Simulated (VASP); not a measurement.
Wanted: the native input for a VASP 6.6.1 run.

```
Task                   : relaxation of the atoms
Functional             : LDA
Potentials or basis    : VASP PAW LDA potentials, release 64 (Si, C, H)
Cutoff                 : 520 eV
k mesh                 : 6 × 6 × 1
Occupations            : fermi-dirac, width 0.05 eV
Spin                   : no spin polarisation
Further INCAR settings : ALGO = Normal; EDIFF = 1e-06; IBRION = 2; EDIFFG = -0.02; NSW = 60
```

The structure of Si3H3C lies in POSCAR:

```
Si3H3C
1.0
    3.8402970000      0.0000000000      0.0000000000
   -1.9201480000      3.3257950000      0.0000000000
    0.0000000000      0.0000000000     23.6350760000
Si C H
6 2 6
Direct
    0.0000000000      0.0000000000      0.3522200000
    0.6666670000      0.3333330000      0.3848590000
    0.6666670000      0.3333330000      0.4837410000
    0.3333330000      0.6666670000      0.5162590000
    0.3333330000      0.6666670000      0.6151410000
    0.0000000000      0.0000000000      0.6477800000
    0.0000000000      0.0000000000      0.7276940000
    0.0000000000      0.0000000000      0.2723060000
    0.2907247100      0.2370015000      0.7444730000
    0.7629981200      0.0537239800      0.7444730000
    0.9462756400      0.7092748600      0.7444730000
    0.0537243600      0.2907251400      0.2555270000
    0.7092741500      0.7629981000      0.2555270000
    0.2370018800      0.9462760200      0.2555270000
```

The cell was built by a generator and needn't be a form met in nature.

These files were run (other wordings do the same):

INCAR

```
SYSTEM = Si3H3C
PREC     = Accurate       ! precision mode
ENCUT    = 520            ! plane-wave cutoff, eV
EDIFF    = 1E-6           ! SCF threshold, eV
ISMEAR   = -1             ! smearing method
SIGMA    = 0.05           ! smearing width, eV
LREAL    = .False.        ! projectors in reciprocal space
LASPH    = .True.         ! aspherical terms in the spheres
NELM     = 80             ! most SCF steps
ALGO     = Normal         ! electronic algorithm
ISIF     = 2              ! what is computed and relaxed
LWAVE    = .False.        ! write WAVECAR
LCHARG   = .False.        ! write CHGCAR
GGA      = CA             ! functional
IBRION   = 2              ! ionic algorithm
NSW      = 60             ! ionic steps
EDIFFG   = -0.02          ! ionic threshold
```

KPOINTS

```
Automatic mesh
0
Gamma
  6 6 1
  0 0 0
```

Potentials or basis: VASP PAW LDA potentials, release 64 (Si, C, H).

Launch:

```sh
$ cat potpaw_LDA.64/Si/POTCAR potpaw_LDA.64/C/POTCAR potpaw_LDA.64/H/POTCAR > POTCAR
$ mpirun -np 8 vasp_std > vasp.out
```

Results of the run:

| Item | Value |
| --- | --- |
| Energy gained by relaxing | 0.1 meV/atom |
| Ionic steps | 5 |
| Largest force after relaxing | 0.016 eV/Å |
| Band gap on the k mesh | 0.88 eV, indirect (least direct gap 1.48 eV) |

Run time: 24 s on 8 MPI ranks on AMD EPYC 9R45 96-Core Processor (Zen 5) (shared host), peak memory 0.15 GiB a rank.
